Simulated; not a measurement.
LuVO4: ⁵¹V NMR of the central transition

Cell: an entry of the Crystallography Open Database (COD) whose atoms were relaxed with PBE, the cell held.

Space group I4_1/amd:1 (No. 141); a = 7.0242, c = 6.2355 Å.

| site | Wyckoff | site symmetry | x | y | z |
| --- | --- | --- | --- | --- | --- |
| Lu | 4a | -4m2 | 0.0000 | 0.5000 | 0.2500 |
| V | 4b | -4m2 | 0.0000 | 0.0000 | 0.5000 |
| O | 16h | .m. | 0.0000 | 0.1878 | 0.3249 |

One atom of each set is listed; the run and its k-mesh use a cell of 12 atoms with edges of 5.86, 5.86, 5.86 Å.

Level of theory: DFT, r2SCAN, plane waves and PAW, scalar-relativistic, 500 eV cutoff, Γ-centred 5×5×5 k-points, Fermi–Dirac smearing 0.02 eV.

⁵¹V has I = 7/2 and Q = -52.00 mb (Pyykkö 2018); at 21.1 T its Larmor frequency is ν₀ = 236.6 MHz. Only the quadrupole interaction is simulated: positions count from each site's isotropic chemical shift, and J coupling is left out, as are shift anisotropy and dipolar coupling, which fast spinning averages.

(1) Give C_Q, η, the quadrupolar product P_Q = |C_Q|(1 + η²/3)^½, the second-order isotropic shift and the breadth of the pattern (fast magic-angle spinning) for each V site.

Answers

(1) 

```tsv
site	first shell	C_Q (MHz)	η	P_Q (MHz)	δ_QIS (ppm)	breadth (kHz)
V	4 O at 1.71 Å	4.31	0.00	4.31	-0.846	0.429
```

δ_QIS = −(ν_Q²/30ν₀²)[I(I+1) − 3/4](1 + η²/3) × 10⁶ ppm with ν_Q = 3|C_Q|/[2I(2I−1)]; it falls as 1/B₀² in ppm, and the breadth as 1/B₀ in kHz.

An axis of threefold or higher order runs through V, so V_zz lies along it and η is zero.

The largest force is 0.3 eV/Å, so the atoms aren't at the calculated equilibrium and relaxing them would move these values.

Time and hardware: the run behind this (12 atoms in its input) needed 45 s on one thread of Arm Neoverse V1. The command was `dft run input.yaml --threads 1 --pin off --max-ram 2560MiB --backend cpu --events-out ev --progress --plain --runs-dir out`. The host was shared, so the time is rough. The program was a development build.
